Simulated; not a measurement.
Structures of TlH₂: which is lowest?

Plane-wave DFT with scalar-relativistic PAW potentials, cutoff 420 eV, Γ-centred meshes chosen by cell and gap, Gaussian smearing with energies taken to zero width. Every cell was relaxed (cell and atoms) in a run of its own, within the symmetry of its start. Functional: PBE.

Relaxed structures (starts from databases or built by putting these elements on another compound's sites):
A. P4/nmm, 6 atoms in the computed cell, a = 3.850 Å, c = 5.540 Å; sites (symmetry × multiplicity) Tl 4mm × 2, H -4m2 × 2 + 4mm × 2; start: built
B. I4/mmm, 3 atoms in the computed cell, a = 4.103 Å, c = 6.190 Å; sites (symmetry × multiplicity) Tl 4/mmm × 2, H 4mm × 4; start: built
C. P4_2/nmc, 6 atoms in the computed cell, a = 3.936 Å, c = 5.756 Å; sites (symmetry × multiplicity) Tl -4m2 × 2, H 2mm. × 4; start: built
D. Ama2, 6 atoms in the computed cell, a = 6.706 Å, b = 5.330 Å, c = 5.583 Å; sites (symmetry × multiplicity) Tl m.. × 4, H ..2 × 4 + m.. × 4; start: built

Rank them by energy. Could pressure change the order?

```tsv
structure	group	E − E(lowest) (meV/atom)	V (Å³/atom)	gap on mesh (eV)
B	I4/mmm	0.0	17.36	0.00
D	Ama2	200	16.63	0.00
C	P4_2/nmc	255	14.86	0.00
A	P4/nmm	340	13.68	0.00
```

B is lowest, 200 meV/atom under D. A is denser by 3.68 Å³/atom, so pressure favours it: ΔE/ΔV, with ΔE in eV and 1 eV/Å³ = 160.2 GPa, gives about 15 GPa for equal enthalpy if both cells were rigid, a rough figure since the two compress differently. Other structures may lie lower than all of these, and vibrations aren't counted.

Spin-orbit coupling is left out, which matters for the bands of heavy elements. For Tl, Pb and Bi spin-orbit coupling shifts energies too.

Run times: 4 timed runs behind this (PBE cell relaxation; inputs of 3 to 6 atoms) took 53 s to 2.6 min of wall time each, on one thread of Arm Neoverse V2. Launch command: `dft run input.yaml --threads 1 --pin off --max-ram 2560MiB --backend cpu --events-out ev --progress --plain --runs-dir out`. The hosts were shared, and the program was a development build.
